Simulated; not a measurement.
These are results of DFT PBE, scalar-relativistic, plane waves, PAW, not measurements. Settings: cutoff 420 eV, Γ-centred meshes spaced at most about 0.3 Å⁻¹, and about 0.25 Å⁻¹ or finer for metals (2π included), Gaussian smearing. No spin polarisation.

Temperature and zero-point effects are left out.

Task: Order these relaxed structures of HfSi5 by energy, lowest first, with the energy over the lowest of them.
A.

```
CELL_PARAMETERS angstrom
5.44510 0.00000 0.00000
-2.72255 4.71560 0.00000
0.00000 0.00000 4.10969
ATOMIC_POSITIONS crystal
Hf 0.00000 0.00000 0.50000
Si 0.50000 0.00000 0.50000
Si 0.00000 0.50000 0.50000
Si 0.50000 0.50000 0.50000
Si 0.33333 0.66667 0.00000
Si 0.66667 0.33333 0.00000
```

B.

```
CELL_PARAMETERS angstrom
5.01176 0.00000 0.00000
-2.50588 4.34031 0.00000
0.00000 0.00000 4.28542
ATOMIC_POSITIONS crystal
Hf 0.00000 0.00000 0.00000
Si 0.50000 0.00000 0.50000
Si 0.50000 0.50000 0.50000
Si 0.00000 0.50000 0.50000
Si 0.33333 0.66667 0.00000
Si 0.66667 0.33333 0.00000
```

Result: B (0 meV/atom), A (162 meV/atom). Forms: B CaCu5 type, P6/mmm; A P6/mmm. Counting Si atoms around Hf (those within 1.25 times the shortest such distance or 1.15 times the sum of covalent radii; a plus sign parts nearer from farther groups): B has Hf 6+12; A has Hf 6. B holds Si–Si bonds in all directions (shortest 2.51 Å); in A the shortest Si–Si distance is 2.59 Å, near bonding range too. Both come from invented guesses. The lowest form computed isn't among them: it has space group P-6m2 (No. 187), 17.5 Å³/atom and lies 204 meV/atom below the best shown. Even the lowest of the cells shown lies +0.30 eV/atom against the elements.

Spin–orbit coupling, which can matter for Hf, is left out. Cells relaxed within their symmetry can be saddle points. Some structure types and database cells were kept out of the candidates from the start, so a known form may be missing.
